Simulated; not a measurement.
## SbRh: the change of pressure with volume per atom

Results calculated with an electronic-structure code, not measured. Periodic Kohn-Sham DFT of a crystal at fixed atoms; pressure and stress are positive in compression; the energy is the free energy less that of spherical unpolarised free atoms; site moments are those in the method's own spheres, positive along +z.

Cell of the first row (space group Fm-3m, No. 225):
```
CELL_PARAMETERS angstrom
0.00000 2.67530 2.67530
2.67530 0.00000 2.67530
2.67530 2.67530 0.00000
ATOMIC_POSITIONS crystal
Rh 0.00000 0.00000 0.00000
Sb 0.50000 0.50000 0.50000
```

Settings of every row: method frozen-core PAW; functional PBE; relativity scalar; k mesh 12x12x12; filling fermi-dirac; smearing width 0.08 eV; wave cutoff 420 eV; paw set soft_2.

Atom start moment: 0 on all atoms.

Limits: no spin-orbit coupling on heavy atoms; the cell comes from a prototype or a list of computed structures and needn't be the stable phase.

| row | volume per atom (Å³) | pressure (GPa) |
| --- | --- | --- |
| 1 | 19.148 | 5.606 |
| 2 | 19.547 | 2.629 |
| 3 | 19.946 | -0.011 |
| 4 | 20.345 | ? |
| 5 | 20.744 | -4.423 |

Question: what pressure should row 4 give?

Worked fit of pressure. Take u = (V_r/V)^(2/3) − 1 with V_r = 19.747 Å³ an atom, which is twice the finite (Eulerian) strain; such expansions in the strain, on which the Birch-Murnaghan equation of state is built, carry the rest volume and the bulk modulus. The shown rows have u = 0.02075, 0.00681, -0.00666, -0.0323. Least squares give pressure = 1.2664 + 196.204 × u + 621.45 × u² GPa; a straight line predicts inner rows, each left out in turn, worse (root mean square 0.27 against 0.0047 GPa). The rows lie off it by 0.001, -0.002, 0.002, 0.000. The pressure vanishes at u = -0.0066, or V = 19.94 Å³ an atom, and there the bulk modulus at fixed shape and fractions is B = −V dP/dV = (2/3)(1 + u) dP/du = 125 GPa. The withheld row has u = -0.01969, so the fit gives 1.2664 + 196.204 × (-0.01969) + 621.45 × (-0.01969)² = -2.356 GPa.

The calculation gave -2.35 GPa. The fit lies 0.006 GPa (0.06 % of the column's range) below it; its largest miss of a shown row is 0.002 GPa.

Time and hardware: 5 timed runs behind this (inputs of 2 atoms) needed 1.7 to 8.7 s of wall time each (median 1.8 s), on one thread (processor not recorded). The program was a development build.
